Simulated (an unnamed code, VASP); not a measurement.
## Ta in VASP and in the unnamed code

```
CELL_PARAMETERS angstrom
3.04845 0.00000 0.00000
-1.52422 2.64003 0.00000
0.00000 0.00000 9.83185
ATOMIC_POSITIONS crystal
Ta 0.00000 0.00000 0.00000
Ta 0.00000 0.00000 0.50000
Ta 0.33333 0.66667 0.75000
Ta 0.66667 0.33333 0.25000
```

Alike in both runs: task relaxation of cell and atoms; functional PBE; k mesh 6 × 6 × 2; occupations gaussian, width 0.1 eV; no spin polarisation.

|  | VASP | unnamed code |
| --- | --- | --- |
| version | VASP 6.6.1 | unnamed code |
| potentials or method | VASP PAW PBE potentials, release 64 (Ta_pv) | scalar-relativistic, plane waves, PAW |
| plane-wave cutoff (eV) | 600 | 420 |
| valence electrons in the cell | 44 | 52 |

```csv
,VASP,unnamed code,unnamed code less VASP
"gap on the k mesh at the Fermi level, each at its own relaxed structure (eV)",none,none,-
relaxed volume (Å³/atom),18.76,18.75,-0.007
relaxed cell length with the largest relative difference (Å),9.918,9.910,-0.0075
energy change over the relaxation (meV/atom),-39,-39,-0.2
```

A gap of «none» marks a metal or a gap that the smearing closes. The two sets of potentials don't hold the same shells in valence.

Caveats: the k mesh is coarse (spacing up to 0.40 Å⁻¹), so the values aren't converged. Spin-orbit coupling is left out, which matters for the levels of Ta.
